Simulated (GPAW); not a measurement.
## GaAs: relaxation of cell and atoms with PBE

The system is GaAs.

```
Ga As
1.0
     5.45633    0.00000    0.00000
     0.00000    2.45426    2.07716
     0.00000   -2.45426    2.07716
Ga As
1 1
Cartesian
  0.0000 0.0000 0.5733
  0.0000 0.0000 2.8843
```

The cell was built by a generator and needn't be a form met in nature.

- Program: GPAW 26.7.0
- Task: relaxation of cell and atoms
- Functional: PBE
- Potentials or basis: GPAW PAW data sets (gpaw-data 1.2.1)
- Cutoff: 600 eV
- Basis: pw
- k mesh: 5 × 8 × 8
- Occupations: fermi-dirac, width 0.05 eV
- Spin: no spin polarisation
- Maxiter: 150
- Optimizer: BFGS
- Fmax: 0.02 eV/Å
- Max steps: 60
- Convergence: density=1e-05 forces=0.0001

```yaml
Relaxed_volume: 35.88 Å³/atom
Relaxed_cell: a = 5.450 Å, b = 3.629 Å, c = 3.629 Å, α = 90.00°, β = 90.00°, γ = 90.00°
Space_group_after_relaxing_to_0.05_Å: P4/mmm (No. 123)
Energy_gained_by_relaxing: 1951.9 meV/atom
Ionic_steps: 8
Pressure_after_relaxing: -0.1 GPa
Band_gap_on_the_k_mesh: none (metal or under the smearing width)
```

Forces on the atoms (eV/Å):
```
Ga   0.000  0.000 -0.002
As   0.000  0.000  0.002
```

Step by step:
| step | energy change (eV) | largest force (eV/Å) | pressure (GPa) | volume (Å³) |
| --- | --- | --- | --- | --- |
| 1 | 0.0000 | 13.5889 | 41.75 | 55.63 |
| 2 | -3.2769 | 1.6981 | 11.55 | 62.92 |
| 3 | -3.7346 | 0.4418 | 4.93 | 66.76 |
| 4 | -3.8864 | 0.0846 | 1.41 | 70.09 |
| 5 | -3.9033 | 0.0176 | 0.13 | 71.56 |
| 6 | -3.9038 | 0.0081 | -0.06 | 71.80 |
| 7 | -3.9038 | 0.0057 | -0.08 | 71.80 |
| 8 | -3.9039 | 0.0022 | -0.06 | 71.75 |

Final structure:
```cif
data_structure
_symmetry_space_group_name_H-M 'P 1'
_symmetry_Int_Tables_number 1
_cell_length_a 5.4496
_cell_length_b 3.6286
_cell_length_c 3.6286
_cell_angle_alpha 89.997
_cell_angle_beta 90.000
_cell_angle_gamma 90.000
_cell_volume 71.75
loop_
_atom_site_label
_atom_site_type_symbol
_atom_site_fract_x
_atom_site_fract_y
_atom_site_fract_z
_atom_site_occupancy
Ga1 Ga 0.00000 0.16620 0.16620 1
As1 As 0.00000 0.66610 0.66610 1
```

Levels at points of the mesh, in eV from the Fermi level:
| k point | band 2 | band 3 | band 4 | band 5 | band 6 | band 7 |
| --- | --- | --- | --- | --- | --- | --- |
| (0.00, 0.00, 0.00) | -2.16 | -0.99 | -0.98 | -0.92 | 3.35 | 5.48 |
| (0.00, 0.50, 0.00) | -7.10 | -0.31 | 1.04 | 1.82 | 3.96 | 4.14 |
| (0.00, 0.50, 0.50) | -4.36 | -4.36 | -4.11 | 0.56 | 3.55 | 6.60 |

It took 2 min on 1 thread of Arm Neoverse V2 (shared host), peak memory 0.28 GiB.

Caveat: the real-space grid changes only in steps as the cell moves; the volume moved by over 15 % at a fixed basis, so the end points are rough; this functional lacks dispersion, which binds the layers, so the pressure and a relaxed spacing across them are unreliable, and here the layers came unbound.
